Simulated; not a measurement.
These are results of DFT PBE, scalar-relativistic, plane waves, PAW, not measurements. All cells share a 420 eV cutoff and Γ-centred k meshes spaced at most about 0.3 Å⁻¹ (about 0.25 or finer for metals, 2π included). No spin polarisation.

Temperature and zero-point effects are left out.

Question: Order these relaxed structures of Si2Bi2S by energy, lowest first, with the energy over the lowest of them.
A.

```
CELL_PARAMETERS angstrom
3.34704 0.00000 0.00000
-1.67352 2.89862 0.00000
0.00000 0.00000 14.06636
ATOMIC_POSITIONS crystal
Si 0.00000 0.00000 0.35067
Si 0.00000 0.00000 0.64933
Bi 0.00000 0.00000 0.11174
Bi 0.00000 0.00000 0.88826
S 0.00000 0.00000 0.50000
```

B.

```
CELL_PARAMETERS angstrom
3.76741 0.00000 0.00000
-1.88371 3.26268 0.00000
0.00000 0.00000 9.61588
ATOMIC_POSITIONS crystal
Si 0.66667 0.33333 0.44640
Si 0.33333 0.66667 0.55360
Bi 0.66667 0.33333 0.79115
Bi 0.33333 0.66667 0.20885
S 0.00000 0.00000 0.00000
```

C.

```
CELL_PARAMETERS angstrom
4.22704 0.00000 0.00000
-2.11352 3.66072 0.00000
0.00000 0.00000 10.17302
ATOMIC_POSITIONS crystal
Si 0.00000 0.00000 0.20891
Si 0.00000 0.00000 0.79109
Bi 0.33333 0.66667 0.66993
Bi 0.66667 0.33333 0.33006
S 0.00000 0.00000 0.00000
```

D.

```
CELL_PARAMETERS angstrom
5.05987 0.00000 0.00000
-2.52994 4.38198 0.00000
0.00000 0.00000 5.84329
ATOMIC_POSITIONS crystal
Si 0.33333 0.66667 0.00000
Si 0.66667 0.33333 0.00000
Bi 0.33333 0.66667 0.50000
Bi 0.66667 0.33333 0.50000
S 0.00000 0.00000 0.00000
```

Answer: B (0 meV/atom), C (38 meV/atom), D (339 meV/atom), A (364 meV/atom). Forms: B P-3m1; C P-3m1; D P6/mmm; A P6/mmm. Counting S or Si atoms around Bi (for each partner element, those within 1.25 times its shortest distance or 1.15 times the sum of covalent radii, where it is the nearest in units of that sum or under 1.3; the shortest distance is added where it exceeds 1.18 times the sum of covalent radii): B has Bi 7; C has Bi 3; D has Bi 2; A has Bi 1 from 3.4 Å. B holds Si–Si nets (shortest 2.41 Å) (bonds between like non-metal atoms; other contacts aren't counted). All come from invented guesses. Even the lowest of the cells shown lies +0.17 eV/atom against the elements.

The k mesh leaves some 4 meV/atom of noise in the energy of each metallic cell. Weakly bound directions are ill-defined at this level, which has no dispersion term (P-3m1 at 31.5 Å³/atom), and this can change margins and order among such cells. These runs have no spin–orbit coupling, which can matter for Bi. Cells relaxed within their symmetry can be saddle points. Some candidate types were left out of the draw beforehand, so a known form may be missing.
